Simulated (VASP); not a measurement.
# Co: electric field gradients, 5 variants

Co, P6_3/mmc (no. 194), 2 atoms in the cell. PBE, electric field gradients; PAW potentials Co (PBE set).

| Cell | Vzz of Co (V/Å²) | Time (s) |
|---|---|---|
| strain = -0.02 | -7.82 | 39 |
| strain = -0.01 | -4.47 | 40 |
| as given | -1.21 | 38 |
| strain = 0.01 | 1.91 | 42 |
| strain = 0.02 | 4.67 | 38 |

Limits: The strain is along z alone, with the lattice in the plane and the fractional coordinates held.

## Input of the first row

INCAR:
```
ALGO = Normal ; EDIFF = 1E-7
ENCUT = 400 ; GGA = PE
ISMEAR = 1 ; ISPIN = 2
KPAR = 2 ; LASPH = T
LCHARG = F ; LEFG = T
LMAXMIX = 4 ; LORBIT = 11
LREAL = F ; LWAVE = F
MAGMOM = 2 2 ; NELM = 120
PREC = Accurate ; QUAD_EFG = 420
SIGMA = 0.1
```

KPOINTS:
```
k-points
0
Gamma
  20 20 11
```

POSCAR:
```
Co
1.0
    2.4719999032      0.0000000000      0.0000000000
   -1.2359999516      2.1408147143      0.0000000000
    0.0000000000      0.0000000000      3.9407211984
Co
2
Direct
    0.6666666667      0.3333333333      0.7500000000
    0.3333333333      0.6666666667      0.2500000000
```

Commands:
```
cat potpaw_PBE.64/Co/POTCAR > POTCAR
mpirun -np 2 vasp_std > vasp.out
```

VASP 6.6.1 took 39 s on 2 cores (Intel Xeon Platinum 8259CL @ 2.50GHz (Skylake/Cascade Lake)), a shared host.
